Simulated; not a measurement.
**Charge transition levels of N started at a second open point in β-Si3N4 (first site at 0.879, 0.486, 0.417 in fractions of the cell)**

Supercell of 43 atoms (a = 7.625 Å, b = 7.625 Å, c = 8.731 Å, α = 90.00°, β = 90.00°, γ = 120.00°), the single k point (¼, ¼, ¼) without its symmetry partners, the program with PAW and plane waves, without spin–orbit coupling. Each charge state was relaxed with PBEsol; other functionals are single points on PBEsol atoms; where several starts ran, each row takes the lowest. The valence top and gap of the host come from its small cell on a dense mesh, with the band extrema sought between the mesh points, lined up by the mean potential. Energies hold the monopole and alignment terms (assumed dielectric constant 8) and put the Fermi level at the host's valence top.

PBEsol (host gap 4.19 eV):

```tsv
charge	energy less that of q = +1 (eV)	moment (μB)	nearest atoms to the placed atom or the middle of the vacant sites (Å)
+1	0.000	0 (no spin)	N 1.39, Si 1.77, N 2.08, N 2.13
0	-0.211	1.0	N 1.35, Si 1.73, Si 1.78, N 2.42
```

Q: Where do the PBEsol transition levels lie? A level (q/q′) is [E(q′) − E(q)]/(q − q′).

A: Among the charges computed, from the valence top: (+1/0) at -0.21 eV, below the gap.

Q: With a host gap of 5.76 eV, estimate where HSE06 puts the levels of the charges +1, 0.

A: Among the charges computed, from the valence top: (+1/0) at 3.38 eV.

HSE06 (host gap 5.76 eV):

```csv
charge,energy less that of q = +1 (eV),moment (μB),nearest atoms to the placed atom or the middle of the vacant sites (Å)
+1,0.000,0 (no spin),"N 1.39, Si 1.77, N 2.08, N 2.13"
0,3.378,1.0,"Si 1.95, Si 2.07, Si 2.08, N 2.13"
```

Q: By HSE06 the formation energies against the elements at the valence top are 5.50 eV (q = +1), 8.89 eV (q = 0). Which of these states is stable with the Fermi level 1.44 eV above the valence top?

A: E(q) + q·E_F gives 6.94 eV (q = +1), 8.89 eV (q = 0), so q = +1 (charges beyond the list could lie lower).

A level within a few tenths of an eV of an edge may be shallow, or near the edge only because that functional's gap is too small. A cell of this size at one k point can't place a shallow carrier.

Semilocal functionals tend to spread a hole or an electron that a hybrid traps, and a hybrid on PBEsol atoms lacks the distortion that traps it.

Each state relaxed from few starts and may have missed a lower structure; the structure can change with the charge, also beyond the atoms listed.

A level outside the gap means that one of its two charge states isn't stable for a Fermi level in the gap, in this cell.

The two functionals disagree on more than the position of a level. PBEsol favours neutral nitrogen over +1 throughout the gap, whereas HSE06 favours +1 up to a mid-gap level at 3.38 eV. The shift far exceeds the widening of the host gap, and the neutral structure changes with it. In PBEsol the added atom has an N neighbour at 1.35 Å, a covalent N–N bond with partial π character, and Si at ordinary bond lengths. In the HSE06 neutral state the closest atom is Si at 1.95 Å, a stretched contact, and no N–N bond remains.

Losing that bond is chemically costly, since interstitial nitrogen usually gains stability by pairing with a lattice nitrogen. This suggests that the HSE06 neutral state belongs to a higher-lying structural or electronic branch, and that the deep donor level largely reflects the lost bond. A lower neutral solution would pull the level down and narrow the range in which +1 is favoured. The unpaired electron of the neutral state follows from its odd electron count and doesn't discriminate between the two structures.

Wall times, where recorded: PBEsol single point (4 runs, 2 to 42 atoms), 2.1 to 6.9 s each on 7 to 8 threads, plus one NVIDIA GB300 GPU for one of the runs; PBEsol relaxation (2 runs, 43 atoms), 8.2 to 10 s each on one NVIDIA GB200 or GB300 GPU, with 8 threads; HSE06 single point (5 runs, 2 to 43 atoms), 8.7 to 48 s each on 2 to 8 threads, plus one NVIDIA GB300 or H100 GPU for 2 of the runs. They ran on 2 to 8 threads of AMD EPYC 7R13 or Arm Neoverse V2 (where recorded), plus one NVIDIA GB200 or GB300 or H100 GPU for 5 of the runs. The times give a sense of scale, and aren't a controlled comparison. Some machines were shared, and the program was a development build.
